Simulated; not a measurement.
An input (plane waves, PAW) for CaPb3 (AuCu3-type structure) that has something wrong with it:

```yaml
crystal:
  lattice:
    - [4.96500649, 0.0, 0.0]
    - [0.0, 4.96500649, 0.0]
    - [0.0, 0.0, 4.96500649]
  atoms:
    - { symbol: Ca, position: [0.0, 0.0, 0.0] }
    - { symbol: Pb, position: [0.0, 0.5, 0.5] }
    - { symbol: Pb, position: [0.5, 0.5, 0.0] }
    - { symbol: Pb, position: [0.5, 0.0, 0.5] }
basis:
  ecutwfc: 420
  ecutrho_ratio: 4
kpoints:
  mp_grid: { grid: [8, 8, 8] }
hamiltonian:
  xc: PBE-sol
scf:
  occupations: { method: gaussian, width: 0.05 }
  max_iter: 75
output:
  forces: true
  stress: true
```

Launched as:
```sh
dft run input.yaml --threads 2 --pin off --max-ram 2662MiB --backend cpu --events-out ev --progress --plain --runs-dir out
```

Q: What is wrong with it?

A: An unknown functional. Against the sound input: hamiltonian.xc: "pbe" → "PBE-sol" (the cap on iterations is only a precaution).

What the program printed:

```
Error: YAML parse error: error: line 17 column 7: hamiltonian.xc: unknown variant `PBE-sol`, expected one of `lda`, `lda-pw`, `pw92`, `pbe`, `pbesol`, `rpbe`, `revpbe`, `blyp`, `pbe0`, `revpbe0`, `b3lyp`, `b3lyp5`, `hse06`, `wpbeh`, `hiss`, `lc_wpbe`, `cam_b3lyp`, `hf`, `r2scan`, `r2scanh`, `r2scan0`, `r2scan50`
  --> <input>:17:7
   |
```

The input was refused before any iteration. Cost: 0.02 s on 2 threads of Arm Neoverse V1 (shared host), peak memory 0.022 GiB. The run before the change (PBE, 420 eV, 8×8×8 mesh) gave:

| run | P (GPa) | gap on the mesh (eV) | cell moment (μB) | largest force component (eV/Å) |
| --- | --- | --- | --- | --- |
| sound | 0.0 | metal | – | 0.000 |

The compound is reported in the structure type of the start.
